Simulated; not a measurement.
An input:

```yaml
crystal:
  lattice:
    - [-1.7403841626, 1.4321713762, 1.2764414714]
    - [1.4321713762, -1.7403841626, 1.2764414714]
    - [3.2580937481, 3.2580937481, -1.8409337542]
  atoms:
    - { symbol: Cu, position: [0.9585276499, 0.0414723501, 1.0] }
    - { symbol: Cu, position: [0.7914723501, 0.2085276499, 0.5] }
hamiltonian:
  xc: revpbe
  pseudopotentials:
    kind: paw
    paw:
      Cu: "pseudopotentials/Cu.paw"
basis:
  ecutwfc: 420
  fft_grid_basis: typed
kpoints:
  mp_grid: { grid: [18, 18, 9], shift: [0, 0, 0] }
magnetization:
  spin_polarized: false
scf:
  occupations: { method: fermi_dirac, width: 0.1 }
  lower_state_search: "off"
output:
  stress: true
  write_density: true
  write_potential: true
  elf: true
  volumetric_format: npy
```

Terminal output

```
Engine: dft, aarch64-unknown-linux-gnu
Pseudopotentials: kind: paw
Pseudopotential: Cu, paw, valence charge 19, recommended cutoff 420 eV (normal) 
Functional definition: revPBE
  parameter kappa = 1.245
  parameter beta = 0.06672455060314922
  exchange = pbe_x(kappa = kappa, mu = beta*pi^2/3)
  correlation = pbe_c(beta = beta)
Crystal: 2 atoms, lattice volume = 24.588 Å³
Basis set: ecut = 420 eV, 489 PW (Γ)
Bands: 23, of which v1, the nominal top of the filled ones, is band 19 counted from 1 (18 counted from 0)
Symmetry: 4 space group operations
Space group: C2/c (ITA 15), of the structure as read, at distance tolerance 2.9e-5 Å
k-points: 775 of 2916
Non-local potential: Cu, projectors of the file, l = 0: 3, l = 1: 2, l = 2: 3, l = 3: 1
PAW form: soft (Blöchl's): semilocal exchange-correlation on the pseudo side does not see the compensation charge
PAW frozen core: Cu, regenerated for the run's functional, and the local potential with it (the file was generated under x = pbe(κ = 0.804, μ = 0.2195149727645171), c = pbe(β = 0.06672455060314922))
PAW one-centre angular grid: Cu, 590 points (default); XC on 64 Gauss nodes
Initial density: superposition of atomic densities (neutral atoms: chi_scale 0, normalization atom), corrected by the library's trained network
Initial wavefunctions: pseudopotential atomic-orbital guess
Functional: x = revpbe(κ = 1.245, μ = 0.2195149727645171), c = pbe(β = 0.06672455060314922)
SCF iter   1: F=—  HF=-13257.742061 eV  |F-HF|=—  |Δ(HF+E_count)|=         —  Δρ=6.66e-3  dr2=5.43e-3  ethr=1.77e-3  ⟨swp⟩=4.7  Hψ=64931  notcnv=0
SCF iter   2: F=—  HF=-13257.741319 eV  |F-HF|=—  |Δ(HF+E_count)|=   7.42e-4  Δρ=1.82e-3  dr2=4.16e-4  ethr=1.43e-5  ⟨swp⟩=2.7  Hψ=33608  notcnv=0
SCF iter   3: F=—  HF=-13257.741333 eV  |F-HF|=—  |Δ(HF+E_count)|=   1.41e-5  Δρ=5.29e-4  dr2=3.12e-5  ethr=1.09e-6  ⟨swp⟩=1.1  Hψ=17999  notcnv=0
SCF iter   4: F=—  HF=-13257.741339 eV  |F-HF|=—  |Δ(HF+E_count)|=   6.40e-6  Δρ=3.45e-5  dr2=7.38e-8  ethr=8.22e-8  ⟨swp⟩=2.5  Hψ=25452  notcnv=0
iter 5 did not close the SCF: its close was put off for the readings that it lacked (scf_convergence_deferred on its scf_iter line)
SCF iter   5: F=-13257.741339 eV  HF=-13257.741339 eV  |F-HF|=1.17e-9  |Δ(HF+E_count)|=   2.45e-7  Δρ=5.03e-6  dr2=4.25e-9  ethr=1.94e-10  ⟨swp⟩=2.2  Hψ=32251  notcnv=0
SCF iter   6: F=-13257.741339 eV  HF=-13257.741339 eV  |F-HF|=4.37e-11  |Δ(HF+E_count)|=  9.73e-10  Δρ=4.97e-7  dr2=4.76e-11  ethr=1.12e-11  ⟨swp⟩=5.1  Hψ=98390  notcnv=0
SCF 1 converged in 6 iterations: F = -13257.741339 eV  dr2 = 4.76e-11
SCF converged after 6 iterations
Free energy (F): -13257.741339 eV
Harris-Foulkes:  -13257.741339 eV  (|F-HF|=4.37e-11)
Internal energy: -13257.717156 eV  (E = F + TS)
E sigma→0 (E₀):  -13257.729248 eV
Entropy (-TS):   -0.024184 eV (-12.092 meV/atom)
Fermi energy:    16.005958 eV
--- Per-component energies (eV) ---
  E_band       = -743.404624
  E_kinetic    = 598.621101
  E_local      = -8249.864498  (includes V_loc(G=0)·N_el)
  E_nonlocal   = 780.289205
  E_hartree    = 3631.398899
  E_xc         = -178.515740
  E_vxc        = -230.077352  (∫ρ·V_xc dr)
  E_paw        = -3334.515837  (= ΣΔE_a)
  E_vpaw       = -905.171863  (= ΣTr[D̂ρ^β])
  E_aug_tail   = 0.000539  (compensation charges beyond the density's cutoff)
  E_ewald      = -6505.070918
  E_core_change = -0.059906  (= ΣΔE_core)
  E_smearing   = -0.024184  (= −TS)
  E_closure    = -0.000000  (closes the sum)
  Σ components = -13257.741339   (vs F -13257.741339, Δ=0.00e0)
--- Stress (GPa, compression-positive) ---
        0.027335       0.222312       0.063426
        0.222312       0.027335       0.063426
        0.063426       0.063426      -0.243700
  P = ⅓ Tr σ = -0.0630 GPa (-0.630 kbar)
--- Band table (eV; the first three rows and the last of 775) ---
  k-point 0: bands = ["-96.5479", "-96.5367", "-53.9037", "-53.8286", "-53.8284", "-53.8147", "-53.8147", "-53.8125", "6.9315", "11.1673", "13.1462", "13.2041", "13.2064", "13.4009", "13.4012", "13.6703", "13.6739", "14.3768", "14.3796", "15.0876", "19.5927", "37.0197", "37.1036"]
  k-point 1: bands = ["-96.5476", "-96.5371", "-53.9009", "-53.8282", "-53.8280", "-53.8153", "-53.8151", "-53.8151", "7.0409", "11.0967", "13.1256", "13.1842", "13.1863", "13.3803", "13.3805", "13.7181", "13.7216", "14.3710", "14.3735", "14.5787", "20.3847", "37.0368", "37.2124"]
  k-point 2: bands = ["-96.5467", "-96.5381", "-53.8930", "-53.8270", "-53.8268", "-53.8232", "-53.8163", "-53.8163", "7.3654", "10.8217", "13.0692", "13.1497", "13.1516", "13.3262", "13.3264", "13.7155", "13.8325", "13.8357", "14.3490", "14.3506", "22.1571", "35.0661", "37.1118"]
  k-point 774: bands = ["-96.5352", "-96.5346", "-53.9034", "-53.9007", "-53.8412", "-53.8410", "-53.8373", "-53.8366", "11.3478", "11.4745", "12.3482", "12.4279", "13.6386", "13.8711", "14.0228", "14.3976", "14.5171", "14.5296", "16.2839", "16.7671", "20.7060", "20.7227", "31.1245"]
```

Timing: the revPBE equation of state behind this (2 atoms in its input) took 13 s (wall time) on 2 threads (processor not recorded). The program was a development build.
